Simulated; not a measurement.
Structure: an ordered 8-atom cell of AlB3As4 on the zincblende lattice (Pmm2), at its r2SCAN minimum. Space group Pmm2 (No. 25), orthorhombic; conventional cell a = 3.516 Å, b = 7.128 Å, c = 5.052 Å, 15.82 Å³ an atom. Around B lie 4 As at 2.12–2.14 Å; around As lie 3 B at 2.07–2.12 Å and 1 Al at 2.39 Å; around B lie 4 As at 2.07–2.13 Å; around As lie 4 B at 2.13–2.14 Å; around Al lie 4 As at 2.35–2.39 Å; around As lie 2 B at 2.13 Å and 2 Al at 2.35 Å.

The questions ask for values computed with an electronic-structure code on this geometry. Values at 0 K without nuclear motion; spin polarisation is off, and the phase may be a hypothetical one.

Given (8×4×6 mesh): The PBE gap is indirect, 0.50 eV (Γ to Γ–Z (0.20 of the way from Γ)), below the direct gap of 0.52 eV at Γ. Least and direct gap differ so little that the kind isn't settled.

(1) How does the gap change from PBE to r2SCAN (8×4×6)?

(2) Estimate the gap with HSE06 on 4×2×4.

(3) What does PBE0 give for the gap (4×2×4 mesh)?

(4) Roughly how does the cost of the PBE0 run (4×2×4) compare with r2SCAN's (8×4×6)?

Results:

(1) With r2SCAN the valence top lies at Γ and the conduction bottom at Γ–Z (0.21 of the way from Γ), 0.76 eV higher; the smallest vertical gap, at Γ, is 0.78 eV. The gap differs by +0.26 eV from PBE's.

(2) The HSE06 gap is indirect, 1.19 eV (Γ to Γ–Z (0.21 of the way from Γ)), below the direct gap of 1.21 eV at Γ. The lowest empty level at X lies only 16 meV higher, so the place of the conduction bottom isn't settled. The gap differs by +0.69 eV from PBE's.

(3) PBE0 gives an indirect gap of 1.88 eV, from Γ to Γ–Z (0.21 of the way from Γ); the least direct gap is 1.90 eV at Γ. The lowest empty level at X lies only 2 meV higher, so the place of the conduction bottom isn't settled. The gap differs by +1.38 eV from PBE's.

(4) About 4 times as much (5 core-minutes against 80 core-seconds, on 4 threads of Arm Neoverse V2 (shared host)).

The runs are scalar-relativistic, without spin-orbit coupling.

Where an edge lies off the special points, it is a point of the mesh or the k point where a search put PBE's edge or least direct gap, reused for the other functionals, whose own edges may lie a little apart; PBE's own value is read along its path and can be a few hundredths of an eV high.

The meshes of the hybrids are coarse, so their gaps aren't converged to the digits shown.
